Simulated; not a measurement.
## Pressure against volume in LiLaCdAs2

The cell was found from a structure generator's guess, not taken from experiment.

The calculation used DFT PBE, scalar-relativistic, plane waves, PAW. Cutoff 420 eV, Γ-centred 6×6×4 mesh (5-atom cell), Gaussian smearing of 0.02 eV, no spin polarisation.

```
CELL_PARAMETERS angstrom
4.43117 0.00000 0.00000
-2.21558 3.83750 0.00000
0.00000 0.00000 7.14768
ATOMIC_POSITIONS crystal
Li 0.66667 0.33333 0.36772
La 0.00000 0.00000 0.01005
Cd 0.33333 0.66667 0.61828
As 0.33333 0.66667 0.24243
As 0.66667 0.33333 0.76152
```

The cell was set to several volumes, with shape and atoms relaxed at each where symmetry leaves them free. Pressure is positive in compression, and energies count from the lowest row.

| row | V (Å³/atom) | P (GPa) | ΔE (meV/atom) | gap on mesh (eV) |
| --- | --- | --- | --- | --- |
| 1 | 21.392 | 9.32 | 75.7 | 0.74 |
| 2 | 22.121 | ? | ? | ? |
| 3 | 22.850 | 3.91 | 16.8 | 0.84 |
| 4 | 23.579 | 1.79 | 4.0 | 0.88 |
| 5 | 24.309 | -0.01 | 0.0 | 0.92 |
| 6 | 25.038 | -1.54 | 3.6 | 0.84 |
| 7 | 25.767 | -2.84 | 13.7 | 0.75 |
| 8 | 26.740 | -4.28 | 35.4 | 0.63 |

Question: Find B = −V·ΔP/ΔV from rows 4 and 6 and from rows 1 and 3, and from the two its slope B′ and its value B0 at zero pressure.

Answer: Rows 4 and 6 give −(23.579 + 25.038)/2 × (-1.54 − (1.79))/(25.038 − 23.579) = 55.5 GPa at a mean pressure of 0.12 GPa. Rows 1 and 3 give −(21.392 + 22.850)/2 × (3.91 − (9.32))/(22.850 − 21.392) = 82.1 GPa at a mean pressure of 6.62 GPa. So B′ = (82.1 − 55.5)/(6.62 − (0.12)) = 4.09 and B0 = 55.5 − 4.09 × (0.12) = 55.0 GPa. A third-order Birch–Murnaghan fit to all the energies gives B0 = 55.3 GPa and B′ = 4.3.

Question: Estimate the pressure and energy of row 2.

Answer: From row 5, V0 = 24.309 × (1 + (-0.01)/55.0) = 24.305 Å³/atom. Murnaghan's form P = (B0/B′)·[(V0/V)^B′ − 1] gives (55.0/4.09) × [(24.305/22.121)^4.09 − 1] = 6.32 GPa; the computed pressure is 6.39 GPa, so the estimate is off by -0.07 GPa. The work of compression from row 3, with the mean of the two pressures, gives ΔE = 16.8 + (6.32 + 3.91)/2 × (22.850 − 22.121)/160.2 × 1000 = 40.1 meV/atom (1 eV/Å³ = 160.2 GPa); the computed value is 40.1 meV/atom.

Question: Fit the gap against pressure through the other rows and estimate it at the computed pressure of row 2.

Answer: Over the 7 rows the mean pressure is 0.9071 GPa and the mean gap is 0.800 eV. The sums of products of deviations are S_xx = 128.3 and S_xy = 0.5472, so the slope is 0.5472/128.3 = 0.004265 (r = 0.20, rms misfit 0.09 eV). At 6.39 GPa the line gives 0.800 + (0.004265) × (6.39 − 0.9071) = 0.82 eV. The computed value is 0.79 eV, so the line is off by +0.03 eV, no more than the largest miss among the fitted rows (0.15 eV). The rows follow a line poorly: the gap bends, or the lowest transition changes along the series.

Kohn–Sham gaps at this level usually fall short of measured ones. All volumes keep the k mesh of the relaxed cell. A later test with randomly moved atoms came back to the same energy, though modes that don't fit the test's cell weren't probed.

Wall-clock times with 5 atoms in the input, where recorded: PBE cell relaxation (2 runs), 39 to 41 s each; PBE fixed-volume relaxation (7 runs), 38 to 52 s each. They ran on one thread of Intel Xeon at 2.7 GHz. Launch command: `dft run input.yaml --threads 1 --pin off --max-ram 2560MiB --backend cpu --events-out ev --progress --plain --runs-dir out`. The times give a sense of scale, and aren't a controlled comparison. The hosts were shared with other jobs. The program was a development build.
